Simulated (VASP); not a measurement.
Crystal: Rh (an interface model).

```xyz
11
Lattice="2.7076 0.0000 0.0000 -1.3538 2.3449 0.0000 0.0000 0.0000 24.3302" Properties=species:S:1:pos:R:3 pbc="T T T"
Rh    1.3538    2.3449    0.0083
Rh    0.0000    1.5633    2.2150
Rh    1.3538    0.7816    4.4212
Rh    0.0000    0.0000    6.6352
Rh    0.0000    1.5633    8.8469
Rh    1.3538    0.7816   11.0592
Rh    2.7076    0.0000   13.2715
Rh    0.0000    1.5633   15.4832
Rh    1.3538    0.7816   17.6972
Rh    0.0000    0.0000   19.9034
Rh    0.0000    1.5633   22.1101
```

The cell was built by a generator and needn't be a form met in nature.

Base run:

- Program: VASP 6.6.1
- Functional: PBE
- Potentials or basis: VASP PAW PBE potentials, release 64 (Rh_pv)
- Cutoff: 520 eV
- k mesh: 29 × 29 × 5
- Occupations: methfessel-paxton, width 0.1 eV
- Spin: no spin polarisation

Its results: band gap on the k mesh none (metal or under the smearing width); pressure 0.1 GPa; largest force 0.011 eV/Å.

Problem. After a change of settings the same cell gave: band gap on the k mesh none (metal or under the smearing width); pressure 0.7 GPa; largest force 0.090 eV/Å. Which change was it?
A. k mesh from 29 × 29 × 5 to 6 × 6 × 1
B. k mesh from 29 × 29 × 5 to 20 × 20 × 4; occupations from methfessel-paxton, width 0.1 eV to gaussian, width 0.6 eV
C. k mesh from 29 × 29 × 5 to 20 × 20 × 4; dispersion from none to D3(BJ)

Solution. A.

Caveats: some runs use coarse meshes.

Wall-clock times with 11 atoms in the input: PBE+D3(BJ) single point, 14 min; PBE single point (4 runs), 73 s to 42 min each. They ran on 4 MPI ranks of Intel Xeon Platinum 8488C (Sapphire Rapids). Launch command: `mpirun -np 4 vasp_std > vasp.out`. Each time covers all that its run computed. The hosts were shared with other jobs.
